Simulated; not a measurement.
Input

```yaml
crystal:
  lattice:
    - [2.5185296095, 0.0, 0.0]
    - [-1.2592648048, 2.181110622, 0.0]
    - [0.0, 0.0, 8.1716774884]
  atoms:
    - { symbol: Co, position: [0.0, 0.0, 0.0], spin: 1.764 }
    - { symbol: Co, position: [0.0, 0.0, 0.5], spin: 1.764 }
    - { symbol: Co, position: [0.3333333333, 0.6666666667, 0.25], spin: 1.783 }
    - { symbol: Co, position: [0.6666666667, 0.3333333333, 0.75], spin: 1.783 }
hamiltonian:
  xc: rpbe
  pseudopotentials:
    kind: paw
    paw:
      Co: "pseudopotentials/Co.paw"
basis:
  ecutwfc: 420
  fft_grid_basis: typed
kpoints:
  mp_grid: { grid: [19, 19, 5], shift: [0, 0, 0] }
magnetization:
  spin_polarized: true
scf:
  occupations: { method: fermi_dirac, width: 0.05 }
```

Terminal output

```
Engine: dft, aarch64-unknown-linux-gnu
Pseudopotentials: kind: paw
Pseudopotential: Co, paw, valence charge 17, recommended cutoff 420 eV (normal) 
Functional definition: RPBE
  parameter kappa = 0.804
  parameter beta = 0.06672455060314922
  exchange = rpbe_x(kappa = kappa, mu = beta*pi^2/3)
  correlation = pbe_c(beta = beta)
Crystal: 4 atoms, lattice volume = 44.889 Å³
Basis set: ecut = 420 eV, 885 PW (Γ)
Bands: 46, of which v1, the nominal top of the filled ones, is band 34 counted from 1 (33 counted from 0)
Symmetry: 24 space group operations
Space group: P63/mmc (ITA 194), of the structure as read, at distance tolerance 3.6e-5 Å
Magnetic group: BNS 194.263 (UNI 1493), of the structure as read, at distance tolerance 3.6e-5 Å
k-points: 120 of 1805
Non-local potential: Co, projectors of the file, l = 0: 3, l = 1: 2, l = 2: 3, l = 3: 1
PAW form: soft (Blöchl's): semilocal exchange-correlation on the pseudo side does not see the compensation charge
PAW frozen core: Co, regenerated for the run's functional, and the local potential with it (the file was generated under x = pbe(κ = 0.804, μ = 0.2195149727645171), c = pbe(β = 0.06672455060314922))
PAW one-centre angular grid: Co, 590 points (default); XC on 64 Gauss nodes
Initial density: superposition of atomic densities (chi_scale 0.1, normalization cell)
Starting moments: Σ|m| = 7.094 μB on 4 of 4 sites
Initial wavefunctions: pseudopotential atomic-orbital guess
Functional: x = rpbe, c = pbe(β = 0.06672455060314922)
SCF iter   1: F=—  HF=-20522.826483 eV  |F-HF|=—  |Δ(HF+E_count)|=         —  Δρ=1.05e-1 (↑1.65e-2 ↓1.05e-1)  dr2=3.80e0  dr2_m=8.32e-1  M=7.074 μB ∫|m|=7.383 μB  β_m=0.30  ethr=3.10e-3  ⟨swp⟩=5.7  Hψ=36574  notcnv=0  defer=36
Mixer restart at iter 1: flushing history
spin=Collinear: Kerker preconditioning applied to the charge; magnetization (m = ρ↑ − ρ↓) channel mixes plain (no charge-response kernel on spin).
SCF iter   2: F=—  HF=-20521.733376 eV  |F-HF|=—  |Δ(HF+E_count)|=    1.09e0  Δρ=4.88e-2 (↑2.70e-2 ↓4.88e-2)  dr2=2.52e-1  dr2_m=5.65e-1  M=7.076 μB ∫|m|=7.480 μB  β_m=0.40  ethr=3.10e-3  ⟨swp⟩=2.5  Hψ=18067  notcnv=0  defer=827
SCF iter   3: F=—  HF=-20523.039523 eV  |F-HF|=—  |Δ(HF+E_count)|=    1.31e0  Δρ=2.36e-2 (↑2.36e-2 ↓1.31e-2)  dr2=2.98e-2  dr2_m=1.30e-1  M=6.948 μB ∫|m|=7.479 μB  β_m=0.58  ethr=3.70e-4  ⟨swp⟩=2.3  Hψ=16702  notcnv=0  defer=829
SCF iter   4: F=—  HF=-20523.995340 eV  |F-HF|=—  |Δ(HF+E_count)|=   9.56e-1  Δρ=1.46e-2 (↑1.46e-2 ↓8.69e-3)  dr2=1.41e-1  dr2_m=5.55e-3  M=6.790 μB ∫|m|=7.443 μB  β_m=0.79  ethr=4.38e-5  ⟨swp⟩=2.2  Hψ=21533  notcnv=0  defer=832
SCF iter   5: F=—  HF=-20524.158777 eV  |F-HF|=—  |Δ(HF+E_count)|=   1.63e-1  Δρ=3.14e-3 (↑3.14e-3 ↓1.70e-3)  dr2=6.71e-3  dr2_m=7.65e-4  M=6.699 μB ∫|m|=7.415 μB  β_m=0.89  ethr=4.38e-5  ⟨swp⟩=2.0  Hψ=21925  notcnv=0  defer=772
SCF iter   6: F=—  HF=-20524.163517 eV  |F-HF|=—  |Δ(HF+E_count)|=   4.74e-3  Δρ=3.31e-3 (↑2.48e-3 ↓3.31e-3)  dr2=8.25e-3  dr2_m=1.01e-4  M=6.686 μB ∫|m|=7.422 μB  β_m=0.66  ethr=9.87e-6  ⟨swp⟩=2.0  Hψ=21828  notcnv=0  defer=740
SCF iter   7: F=—  HF=-20524.162082 eV  |F-HF|=—  |Δ(HF+E_count)|=   1.43e-3  Δρ=8.07e-4 (↑8.07e-4 ↓3.94e-4)  dr2=2.67e-4  dr2_m=2.15e-5  M=6.682 μB ∫|m|=7.424 μB  β_m=0.79  ethr=9.87e-6  ⟨swp⟩=2.0  Hψ=17225  notcnv=0  defer=732
SCF iter   8: F=—  HF=-20524.162538 eV  |F-HF|=—  |Δ(HF+E_count)|=   4.55e-4  Δρ=8.94e-5 (↑8.94e-5 ↓8.24e-5)  dr2=8.90e-6  dr2_m=7.54e-8  M=6.686 μB ∫|m|=7.427 μB  β_m=0.90  ethr=3.93e-7  ⟨swp⟩=2.0  Hψ=18973  notcnv=0  defer=732
SCF iter   9: F=—  HF=-20524.162541 eV  |F-HF|=—  |Δ(HF+E_count)|=   3.71e-6  Δρ=1.03e-4 (↑4.50e-5 ↓1.03e-4)  dr2=5.57e-6  dr2_m=6.35e-7  M=6.686 μB ∫|m|=7.428 μB  β_m=0.95  ethr=1.31e-8  ⟨swp⟩=2.0  Hψ=15378  notcnv=0  defer=732
SCF iter  10: F=—  HF=-20524.162544 eV  |F-HF|=—  |Δ(HF+E_count)|=   2.07e-6  Δρ=6.13e-5 (↑2.34e-5 ↓6.13e-5)  dr2=2.49e-6  dr2_m=1.62e-7  M=6.686 μB ∫|m|=7.428 μB  β_m=0.97  ethr=8.20e-9  ⟨swp⟩=2.0  Hψ=14877  notcnv=0  defer=732
SCF iter  11: F=—  HF=-20524.162543 eV  |F-HF|=—  |Δ(HF+E_count)|=   9.83e-8  Δρ=1.40e-5 (↑1.40e-5 ↓1.19e-5)  dr2=1.15e-7  dr2_m=2.17e-8  M=6.687 μB ∫|m|=7.428 μB  β_m=0.80  ethr=3.66e-9  ⟨swp⟩=1.6  Hψ=12454  notcnv=0  defer=732
SCF iter  12: F=—  HF=-20524.162543 eV  |F-HF|=—  |Δ(HF+E_count)|=   6.69e-8  Δρ=1.63e-5 (↑4.01e-6 ↓1.63e-5)  dr2=1.01e-7  dr2_m=2.13e-8  M=6.687 μB ∫|m|=7.428 μB  β_m=0.90  ethr=1.68e-10  ⟨swp⟩=2.0  Hψ=19306  notcnv=0  defer=732
SCF iter  13: F=—  HF=-20524.162543 eV  |F-HF|=—  |Δ(HF+E_count)|=   2.92e-8  Δρ=6.37e-6 (↑5.66e-6 ↓6.37e-6)  dr2=3.89e-8  dr2_m=1.39e-10  M=6.687 μB ∫|m|=7.428 μB  β_m=0.79  ethr=1.49e-10  ⟨swp⟩=2.0  Hψ=18161  notcnv=0  defer=732
SCF iter  14: F=-20524.162543 eV  HF=-20524.162543 eV  |F-HF|=1.26e-8  |Δ(HF+E_count)|=   7.37e-9  Δρ=4.87e-6 (↑7.57e-7 ↓4.87e-6)  dr2=1.41e-8  dr2_m=1.81e-9  M=6.687 μB ∫|m|=7.428 μB  ethr=5.72e-11  ⟨swp⟩=1.0  Hψ=26823  notcnv=0
SCF 1 converged in 14 iterations: F = -20524.162543 eV  dr2 = 1.41e-8
SCF converged after 14 iterations
Magnetization: 6.6865 μB (37.3433 up, 30.6567 down)
Absolute magnetization: 7.4302 μB (∫|ρ↑−ρ↓|, with the PAW one-centre terms)
Spin contamination: 0.1347 ħ² per cell (⟨S²⟩ above its minimum at these occupations)
Per-site moments (μB) at R_I (Å): [(1.747630518314869, 1.0343679137073547), (1.7476305183148706, 1.0343679137073547), (1.764013735859333, 1.0343679137073547), (1.7640137358593333, 1.0343679137073547)]
Free energy (F): -20524.162543 eV
Harris-Foulkes:  -20524.162543 eV  (|F-HF|=1.26e-8)
Internal energy: -20524.133316 eV  (E = F + TS)
E sigma→0 (E₀):  -20524.147930 eV
Entropy (-TS):   -0.029227 eV (-7.307 meV/atom)
Fermi energy:    18.174128 eV
--- Per-component energies (eV) ---
  E_band       = -1018.146884
  E_kinetic    = 1809.705918
  E_local      = -11519.431569  (includes V_loc(G=0)·N_el)
  E_nonlocal   = 1814.311034
  E_hartree    = 4823.864868
  E_xc         = -635.379483
  E_vxc        = -818.503817  (∫ρ·V_xc dr)
  E_paw        = -6080.039882  (= ΣΔE_a)
  E_vpaw       = -1951.955870  (= ΣTr[D̂ρ^β])
  E_aug_tail   = 0.000363  (compensation charges beyond the density's cutoff)
  E_ewald      = -10736.979287
  E_core_change = -0.185279  (= ΣΔE_core)
  E_smearing   = -0.029227  (= −TS)
  E_closure    = -0.000000  (closes the sum)
  Σ components = -20524.162543   (vs F -20524.162543, Δ=0.00e0)
```

Cost: the run behind this (4 atoms in its input) needed 21 s of wall time on 2 threads (processor not recorded). The program was a development build.
